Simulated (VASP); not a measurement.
Set up this calculation in VASP 6.6.1, as the native input.

```
Task                   : relaxation of cell and atoms
Functional             : r2SCAN
Potentials or basis    : VASP PAW PBE potentials, release 64 (In_d, Sb, As)
Cutoff                 : 600 eV
k mesh                 : 9 × 9 × 9
Occupations            : gaussian, width 0.02 eV
Spin                   : no spin polarisation
Further INCAR settings : ALGO = Normal; EDIFF = 1e-06; IBRION = 2; EDIFFG = -0.01; NSW = 60; ISIF = 3
```

The structure of In2SbAs lies in POSCAR:

```
In2SbAs
1.0
    0.0000000000     -3.1850861800     -3.1850861800
   -3.1850861800      0.0000000000     -3.1850861800
    3.1850861800      3.1850861800     -6.3701723700
In Sb As
2 1 1
Direct
    0.6250000000      0.6250000000      0.1250000000
    0.1250000000      0.1250000000      0.6250000000
    0.5000000000      0.5000000000      0.5000000000
    0.0000000000      0.0000000000      0.0000000000
```

The cell comes from a database or a generator and needn't be the stable form of this composition.

These files were run (other wordings do the same):

INCAR

```
PREC     = Accurate       # precision mode
ENCUT    = 600            # plane-wave cutoff, eV
EDIFF    = 1E-6           # SCF threshold, eV
ISMEAR   = 0              # smearing method
SIGMA    = 0.02           # smearing width, eV
LREAL    = False          # projectors in reciprocal space
LASPH    = True           # aspherical terms in the spheres
NELM     = 100            # most SCF steps
ALGO     = Normal         # electronic algorithm
ISIF     = 3              # what is computed and relaxed
LWAVE    = False          # write WAVECAR
LCHARG   = False          # write CHGCAR
METAGGA  = R2SCAN         # meta-GGA
LMIXTAU  = True         
IBRION   = 2              # ionic algorithm
NSW      = 60             # ionic steps
EDIFFG   = -0.01          # ionic threshold
```

KPOINTS

```
regular mesh
0
Gamma
  9 9 9
```

Potentials or basis: VASP PAW PBE potentials, release 64 (In_d, Sb, As).

Run with:

```bash
$ cat potpaw_PBE.64/In_d/POTCAR potpaw_PBE.64/Sb/POTCAR potpaw_PBE.64/As/POTCAR > POTCAR
$ mpirun -np 1 vasp_std > vasp.out
```

It gave:

```
Relaxed volume                         : 31.85 Å³/atom
Relaxed cell                           : a = 4.482 Å, b = 4.482 Å, c = 7.766 Å, α = 73.23°, β = 73.23°, γ = 60.00°
Space group after relaxing (to 0.05 Å) : R3m (No. 160)
Energy gained by relaxing              : 25.4 meV/atom
Ionic steps                            : 10
Pressure after relaxing                : 0.0 GPa
Largest force after relaxing           : 0.005 eV/Å
Band gap on the k mesh                 : none (metal or under the smearing width)
```

Caveat: the PAW data sets were made with another functional, which shifts forces and pressure a little.

Run time: 60 min on 1 thread of Intel(R) Xeon(R) Platinum 8488C (Sapphire Rapids), on a shared host, peak memory 0.56 GiB.
